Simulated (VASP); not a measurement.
## A VASP 6.6.1 single-point calculation on MgTe

INCAR

```
GGA = PE
PREC = Accurate
LCHARG = .FALSE.
ENCUT = 520
SIGMA = 0.02
LASPH = .TRUE.
ISMEAR = -1
NELM = 120
EDIFF = 1E-7
ADDGRID = .TRUE.
NSW = 0
IBRION = -1
LREAL = .FALSE.
ISIF = 2
NBANDS = 11
LWAVE = .FALSE.
```

KPOINTS

```
KPOINTS created by Atomic Simulation Environment
0
Gamma
8 8 8
0 0 0
```

POSCAR

```
Mg Te
 1.0000000000000000
    -0.0000000000000000    2.9754042771491207    2.9754042771491207
     2.9754042771491207   -0.0000000000000000    2.9754042771491207
     2.9754042771491207    2.9754042771491207    0.0000000000000000
 Mg  Te
   1   1
Cartesian
 -0.0000000000000000 -0.0000000000000000  0.0000000000000000
  2.9754042771491203  2.9754042771491203  2.9754042771491203
```

The recommended PBE PAW datasets give the neutral cell 8 valence electrons.

Command

```
mpirun -np 1 vasp_std
```

Question: Predict the outcome of this run.

Answer: It converged. Results: gap between bands v and c on the k mesh 0.43 eV; least direct gap on the k mesh 2.17 eV; pressure 0.5 GPa. Band v is the last that the valence electrons fill when counted band by band, and c is the next.

OSZICAR

```
N       E                     dE             d eps       ncg     rms          rms(c)
DAV:   1     0.205211504683E+02    0.20521E+02   -0.31762E+03   654   0.571E+02
DAV:   2    -0.531548468813E+01   -0.25837E+02   -0.24771E+02   798   0.818E+01
DAV:   3    -0.647054575430E+01   -0.11551E+01   -0.11534E+01   807   0.191E+01
DAV:   4    -0.648176579032E+01   -0.11220E-01   -0.11220E-01   746   0.222E+00
DAV:   5    -0.648196339674E+01   -0.19761E-03   -0.19761E-03   755   0.277E-01    0.324E+00
DAV:   6    -0.631249806688E+01    0.16947E+00   -0.24432E-01   689   0.175E+00    0.214E+00
DAV:   7    -0.627403914537E+01    0.38459E-01   -0.18338E-01   707   0.159E+00    0.868E-01
DAV:   8    -0.627336391011E+01    0.67524E-03   -0.87226E-03   700   0.459E-01    0.183E-01
DAV:   9    -0.627338276540E+01   -0.18855E-04   -0.28087E-04   730   0.986E-02    0.717E-02
DAV:  10    -0.627338595304E+01   -0.31876E-05   -0.25325E-05   719   0.254E-02    0.133E-02
DAV:  11    -0.627338685228E+01   -0.89924E-06   -0.37527E-06   756   0.102E-02    0.134E-02
DAV:  12    -0.627338623178E+01    0.62050E-06   -0.12736E-07   722   0.212E-03    0.389E-03
DAV:  13    -0.627338615117E+01    0.80614E-07   -0.24673E-07   643   0.176E-03
   1 F= -.62733862E+01 E0= -.62733861E+01  d E =-.170509E-06
```

On sound settings PBE gives a gap of 0.43 eV on its mesh and a pressure of 0.5 GPa for the intended cell.

Run time: the VASP run behind this (2 atoms in its input) took 22 s on one MPI rank of Intel Xeon Platinum 8488C. The host was shared with other jobs.
